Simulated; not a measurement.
KH built on the NiAs prototype, relaxed with r2SCAN: 5 runs, each a calculation of independent-particle optics. It is hexagonal, P6_3/mmc (No. 194); a = 3.896 Å, c = 6.864 Å in the conventional setting, 22.56 Å³ an atom. K has 6 H at 2.83 Å; H has 6 K at 2.83 Å. All values are calculated for a non-magnetic cell, which may be hypothetical.

```xyz
4
Lattice="3.8961 0.0000 0.0000 -1.9481 3.3741 0.0000 0.0000 0.0000 6.8645" Properties=species:S:1:pos:R:3 pbc="T T T"
K     0.0000    0.0000    0.0000
K     0.0000    0.0000    3.4322
H     0.0000    2.2494    1.7161
H     1.9481    1.1247    5.1483
```

On meshes this coarse, single peaks can be features of the mesh. No local fields, no excitons; the zone sum runs over the cells of the mesh, and ε∞ includes the bands left out of the spectrum. Up to four peaks are listed, those above 15 % of the tallest and inside the complete range; the four can differ from row to row. Rows marked drawn have settings drawn at random (some not listed).

| functional | k mesh | broadening (eV) | scissors (eV) | range (eV) | settings | direct gap on the mesh before scissors (eV) | ε∞ xx | ε∞ yy | ε∞ zz | complete up to (eV) | tallest peaks of mean ε₂ (eV) |
| --- | --- | --- | --- | --- | --- | --- | --- | --- | --- | --- | --- |
| PBE | 6×6×4 | 0.1 | 0.00 | 0–17 | chosen | 3.52 | 2.84 | 2.84 | 2.83 | 17.0 | 4.70 5.00 8.00 8.30 |
| r2SCAN | 6×6×4 | 0.1 | 0.00 | 0–17 | chosen | 3.95 | 2.63 | 2.63 | 2.62 | 17.0 | 5.10 5.45 8.70 8.95 |
| PBE | 6×6×4 | 0.1 | 1.06 (to HSE06) | 0–17 | chosen | 3.52 | 2.58 | 2.58 | 2.59 | 17.0 | 5.75 6.05 9.10 9.35 |
| LDA | 6×6×4 | 0.25 | 0.30 | 2–20 | drawn | 3.17 | 2.99 | 2.99 | 2.98 | 20.0 | 4.80 6.80 8.00 18.80 |
| r2SCAN | 6×6×2 | 0.4 | 0.60 | 0–15 | drawn | 3.95 | 2.52 | 2.52 | 2.51 | 15.0 | 5.80 9.00 |

The fundamental gap is indirect (3.43 eV with PBE on 6×6×4); the table holds the direct one. The two differ by only 0.09 eV.

Time and hardware: 5 timed runs behind this (inputs of 4 atoms) needed 11 to 19 s of wall time each (median 12 s), on 4 threads of Intel Xeon Platinum 8259CL (Skylake/Cascade Lake). Launch command: `dft run input.yaml --threads 4 --pin off --max-ram 3686MiB --backend cpu --events-out ev --progress --plain --runs-dir out`. The hosts were shared with other jobs. The program was a development build.
